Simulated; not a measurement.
Theory: DFT PBE, scalar-relativistic, plane waves, PAW. Settings: cutoff 420 eV, Γ-centred meshes spaced at most about 0.3 Å⁻¹, and about 0.25 Å⁻¹ or finer for metals (2π included), Gaussian smearing. Collinear spin in cells that started with moments and kept them past the coarse steps, no spin elsewhere.

The zero of energy is the elements' standard structures at the same level (N₂ as a molecule); no fitted shifts are applied.

A relaxed structure of VN has 8.22 Å³/atom, −0.47 eV/atom against the elements, no gap on its mesh:

Space group Pm-3m (No. 221). a = 2.543 Å, b = 2.543 Å, c = 2.543 Å, α = 90.00°, β = 90.00°, γ = 90.00°
```
atom  site  symmetry       x       y       z
   V    1a      m-3m  0.0000  0.0000  0.0000
   N    1b      m-3m  0.5000  0.5000  0.5000
```

Task: Cr takes the place of V on the same sites, and the cell is relaxed. What changes?

Result: CrN has a = 2.509 Å: 7.90 Å³/atom, +0.19 eV/atom against the elements, no gap on its mesh, a net moment of 0.45 μB/atom. The volume per atom changes by -3.9 % and the formation energy by +0.66 eV/atom (from unrounded values). The moments change too, so the valence or magnetic state isn't the same. Covalent radii: V 1.53 Å, Cr 1.39 Å; electronegativities 1.63 and 1.66. The cell follows the size of the atom. Around Cr lie 8 N at 2.17 Å and 6 Cr at 2.51 Å; N has 8 Cr at 2.17 Å and 6 N at 2.51 Å.

```
Cr N
1.0
     2.50877    0.00000    0.00000
     0.00000    2.50877    0.00000
     0.00000    0.00000    2.50877
Cr N
1 1
Direct
  0.00000 0.00000 0.00000
  0.50000 0.50000 0.50000
```

The two cells were relaxed from separate starts that ended on the same group and sites; neither need be the stable form of its compound. The magnetic state reached may not be the lowest. Trial moments died out on the coarse mesh in VN Pm-3m; another magnetic start might hold. Cells relaxed within their symmetry can be saddle points. Some structure types and database cells were kept out of the candidates from the start, so a known form may be missing.

Wall time of the runs with 2 atoms in the input, where recorded: PBE single point, 1.9 s; PBE cell relaxation (2 runs), 24 to 53 s each. They ran on one thread of Arm Neoverse V1 or Arm Neoverse V2. Launch command of the longest: `dft run input.yaml --threads 1 --pin off --max-ram 2048MiB --backend cpu --events-out ev --progress --plain --runs-dir out`. The times give a sense of scale, and aren't a controlled comparison. The hosts were shared, and the program was a development build.
